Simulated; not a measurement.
The calculation used an electronic-structure code, DFT PBE, scalar-relativistic, plane waves, PAW. Settings: cutoff 420 eV, Γ-centred meshes spaced at most about 0.3 Å⁻¹, and about 0.25 Å⁻¹ or finer for metals (2π included), Gaussian smearing. No spin polarisation.

Each guess is relaxed in cell and atoms at zero pressure, on a coarse mesh first where it starts far from rest and then on a converged one. The steps can't lower the symmetry of the start, but it can rise. Energies are static (0 K, no zero-point motion).

Two unrelaxed guesses for Al3Si2B:

Guess 1.

```cif
data_structure
_symmetry_space_group_name_H-M 'R-3m:H'
_symmetry_Int_Tables_number 166
_cell_length_a 5.1187
_cell_length_b 5.1187
_cell_length_c 11.4492
_cell_angle_alpha 90.000
_cell_angle_beta 90.000
_cell_angle_gamma 120.000
_cell_volume 259.80
loop_
_atom_site_label
_atom_site_type_symbol
_atom_site_symmetry_multiplicity
_atom_site_Wyckoff_symbol
_atom_site_fract_x
_atom_site_fract_y
_atom_site_fract_z
_atom_site_occupancy
Al1 Al 9 d 0.83333 0.16667 0.16667 1
Si1 Si 6 c 0.33333 0.66667 0.29374 1
B1 B 3 a 0.00000 0.00000 0.00000 1
```

Guess 2.

```cif
data_structure
_symmetry_space_group_name_H-M 'P-3m1'
_symmetry_Int_Tables_number 164
_cell_length_a 5.1344
_cell_length_b 5.1344
_cell_length_c 4.3957
_cell_angle_alpha 90.000
_cell_angle_beta 90.000
_cell_angle_gamma 120.000
_cell_volume 100.35
loop_
_atom_site_label
_atom_site_type_symbol
_atom_site_symmetry_multiplicity
_atom_site_Wyckoff_symbol
_atom_site_fract_x
_atom_site_fract_y
_atom_site_fract_z
_atom_site_occupancy
Al1 Al 3 e 0.50000 0.00000 0.00000 1
Si1 Si 2 d 0.33333 0.66667 0.42965 1
B1 B 1 b 0.00000 0.00000 0.50000 1
```

Task: Do they relax into the same structure? If not, which is lower?

Result: No. Guess 1 ends lower, by 0.58 eV/atom. Guess 1: R-3m at 14.4 Å³/atom → R-3m at 15.1 Å³/atom; Guess 2: P-3m1 at 16.7 Å³/atom → P6/mmm at 17.4 Å³/atom. Counting B or Si atoms around Al (for each partner element, those within 1.25 times its shortest distance or 1.15 times the sum of covalent radii, where it is the nearest in units of that sum or under 1.3; a plus sign parts groups by distance over the sum of covalent radii), the end of guess 1 has Al 4+4 and the end of guess 2 has Al 4. The end of guess 1 holds Si–Si pairs (shortest 2.22 Å); in the end of guess 2 the shortest Si–Si distance is 3.13 Å. End of guess 1. Conventional cell: a = 5.885 Å, c = 9.084 Å. Al has 2 B at 2.28 Å, 2 Si at 2.56 Å, 4 Al at 2.94 Å and 4 Si at 3.14 Å; Si has 1 Si at 2.22 Å and 3 Al at 2.56 Å; around B lie 6 Al at 2.28 Å. End of guess 2. Conventional cell: a = 5.416 Å, c = 4.114 Å. Around Al lie 4 Si at 2.58 Å, 4 Al at 2.71 Å and 4 B at 3.40 Å; around Si lie 6 Al at 2.58 Å, 3 Si at 3.13 Å and 3 B at 3.13 Å; B is surrounded by 6 Si at 3.13 Å and 12 Al at 3.40 Å (long against covalent radii, as for large ions).

Ends held by symmetry can be saddle points. Even the lowest of the cells shown lies +0.41 eV/atom against the elements. Some types were kept out of the candidates beforehand, so the set may lack a known form.
